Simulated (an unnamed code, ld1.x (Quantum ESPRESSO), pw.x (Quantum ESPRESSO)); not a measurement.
**Equation-of-state test of one RRKJ potential (Zr)**

zirconium, norm-conserving RRKJ (Kleinman–Bylander form), made with ld1.x (Quantum ESPRESSO) 7.5 (PBE, scalar-relativistic). Core [Kr], reference 4d2 5s2 5p0. Waves: 5p (bound, empty): rc 2.90 bohr; 4d (bound): rc 1.38 bohr; 5s (bound): rc 2.50 bohr. Local part: the s channel. Core correction: none. rho0 = 0.01.

Atomic tests: cutoffs needed: 30 Ry and 70 Ry (the cutoffs (Ry, on a coarse ladder) from which the occupation-weighted sum of valence levels, in a spherical-Bessel basis at the reference potential, stays within 10 and 1 mRy of its value at 400 Ry); ghost test: no extra level below or beside the all-electron valence levels (p, d, s, f tested) (spherical-Bessel basis up to 400 Ry, 20 bohr box); largest excitation error: +282 meV (all-electron minus pseudo) for 4d1 5s0 5p0, out of 7 test configurations.

Crystal test: fcc Zr in pw.x 7.5, no spin, 13³ k-points, Fermi–Dirac smearing 0.01 Ry, cutoffs 85/340 Ry. The reference is all-electron LAPW (unnamed code) with the same functional, mesh and smearing; V0 and B0 come from Birch–Murnaghan fits to the pressures at five volumes. Errors are pseudo minus all-electron; Δ is the rms difference of the E(V) curves that follow from these fits, minima aligned, over ±6 % about the mean V0. Mesh and smearing are coarse, so the numbers serve the comparison and aren't converged zero-temperature values; the lattice is a test structure that the element need not adopt.

```csv
V (Å³/atom),P all-electron (GPa),P pseudo (GPa)
22.068,5.32,12.77
22.648,2.68,9.61
23.229,0.31,6.76
23.810,-1.83,4.19
24.390,-3.75,1.87
```

All-electron: a0 = 4.534 Å (V0 = 23.31 Å³/atom), B0 = 89.0 GPa.

Pseudopotential: mean pressure error (GPa): +6.49. The pressure does not cross zero within the volumes sampled, so no fit is given. This is a poor potential for the solid.

Question: At the middle volume, how do free energy and pressure move when the wave cutoff is lowered (ecutrho kept at four times it)?

Answer:

| cutoff (Ry) | shift of F (meV/atom) | shift of P (GPa) |
| --- | --- | --- |
| 38 | +23.7 | -0.33 |
| 51 | +14.4 | +0.17 |
| 68 | +8.5 | -0.01 |

The run at the middle volume (84 k-points, 7 iterations) took about 9.1 s on one core of a shared host (Intel(R) Xeon(R) 6975P-C, 192 threads, 378 GiB, load 76).
